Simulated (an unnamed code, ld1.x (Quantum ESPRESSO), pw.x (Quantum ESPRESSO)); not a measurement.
**Equation-of-state test of one TM potential (P (Z = 15))**

- Element: phosphorus (P)
- Generator: ld1.x (Quantum ESPRESSO) 7.5
- Type: norm-conserving Troullier–Martins (Kleinman–Bylander form)
- Functional: PBE
- Relativity: scalar-relativistic
- Frozen core: [Ne]
- Valence charge: 5
- Reference configuration: 3s2 3p3
- Partial waves: 3p (bound): rc 1.85 bohr; 3s (bound): rc 1.15 bohr
- Local potential: the s channel
- Core correction: a·sin(br)/r model core, default radius (core density twice the valence density)

Atomic tests: cutoffs needed: 55 Ry and 120 Ry (the cutoffs (Ry, on a coarse ladder) from which the occupation-weighted sum of valence levels, in a spherical-Bessel basis at the reference potential, stays within 10 and 1 mRy of its value at 400 Ry); ghost test: no extra level below or beside the all-electron valence levels (p, s, d, f tested) (spherical-Bessel basis up to 400 Ry, 20 bohr box); largest excitation error: +226 meV (all-electron minus pseudo) for 3s1 3p0, out of 7 test configurations.

Crystal test: fcc P in pw.x 7.5, no spin, 14³ k-points, Fermi–Dirac smearing 0.01 Ry, cutoffs 145/580 Ry. The reference is all-electron LAPW (unnamed code) with the same functional, mesh and smearing; V0 and B0 come from Birch–Murnaghan fits to the pressures at five volumes. Errors are pseudo minus all-electron; Δ is the rms difference of the E(V) curves that follow from these fits, minima aligned, over ±6 % about the mean V0. Mesh and smearing are coarse, so the numbers serve the comparison and aren't converged zero-temperature values; the lattice is a test structure that the element need not adopt.

```json
{"V (Å³/atom)": "14.029", "P all-electron (GPa)": "3.66", "P pseudo (GPa)": "17.15"}
{"V (Å³/atom)": "14.398", "P all-electron (GPa)": "1.11", "P pseudo (GPa)": "13.37"}
{"V (Å³/atom)": "14.767", "P all-electron (GPa)": "-1.13", "P pseudo (GPa)": "10.00"}
{"V (Å³/atom)": "15.136", "P all-electron (GPa)": "-3.12", "P pseudo (GPa)": "7.00"}
{"V (Å³/atom)": "15.505", "P all-electron (GPa)": "-4.89", "P pseudo (GPa)": "4.30"}
```

All-electron: a0 = 3.878 Å (V0 = 14.58 Å³/atom), B0 = 88.9 GPa.

Pseudopotential: mean pressure error (GPa): +11.24. The pressure does not cross zero within the volumes sampled, so no fit is given. This is a poor potential for the solid.

Problem. At the middle volume, how do free energy and pressure move when the wave cutoff is lowered (ecutrho kept at four times it)?

Solution.

| cutoff (Ry) | shift of F (meV/atom) | shift of P (GPa) |
| --- | --- | --- |
| 65 | +85.6 | +0.09 |
| 87 | +54.5 | -1.70 |
| 116 | +2.8 | -0.25 |

The run at the middle volume (104 k-points, 6 iterations) took about 26 s on one core of a shared host (Neoverse-V1, 32 threads, 247 GiB, load 11).
